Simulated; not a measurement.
All numbers below come from DFT PBE, scalar-relativistic, plane waves, PAW. All cells share a 420 eV cutoff and Γ-centred k meshes spaced at most about 0.3 Å⁻¹ (about 0.25 or finer for metals, 2π included). No spin polarisation.

All energies are static (0 K, no zero-point motion).

**Question.** Which of these relaxed structures of Al4NF is the lowest in energy?
1.

Space group P-43m (No. 215). a = 4.496 Å, b = 4.496 Å, c = 4.496 Å, α = 90.00°, β = 90.00°, γ = 90.00°
| atom | site | symmetry | x | y | z |
| --- | --- | --- | --- | --- | --- |
| Al | 4e | .3m | 0.2375 | 0.2375 | 0.7625 |
| N | 1a | -43m | 0.0000 | 0.0000 | 0.0000 |
| F | 1b | -43m | 0.5000 | 0.5000 | 0.5000 |

2.

Space group P4/mmm (No. 123). a = 3.692 Å, b = 3.692 Å, c = 7.894 Å, α = 90.00°, β = 90.00°, γ = 90.00°
```
atom  site  symmetry       x       y       z
  Al    2f      mmm. 0.5000  0.0000  0.0000
  Al    2g       4mm  0.0000  0.0000  0.3329
   N    1a     4/mmm  0.0000  0.0000  0.0000
   F    1d     4/mmm  0.5000  0.5000  0.5000
```

**Answer.** 1. The other, cell 2, lies 0.45 eV/atom higher. Counting F or N atoms around Al (for each partner element, those within 1.25 times its shortest distance or 1.15 times the sum of covalent radii, where it is the nearest in units of that sum or under 1.3; a plus sign parts groups by distance over the sum of covalent radii; the shortest distance is added where it exceeds 1.18 times the sum of covalent radii; a slash parts the counts of unlike sites): cell 1 has Al 1+1; cell 2 has Al 1 from 2.6 Å/2. Both come from invented guesses.

Cells relaxed within their symmetry can be saddle points. Some candidate types were left out of the draw beforehand, so a known form may be missing.
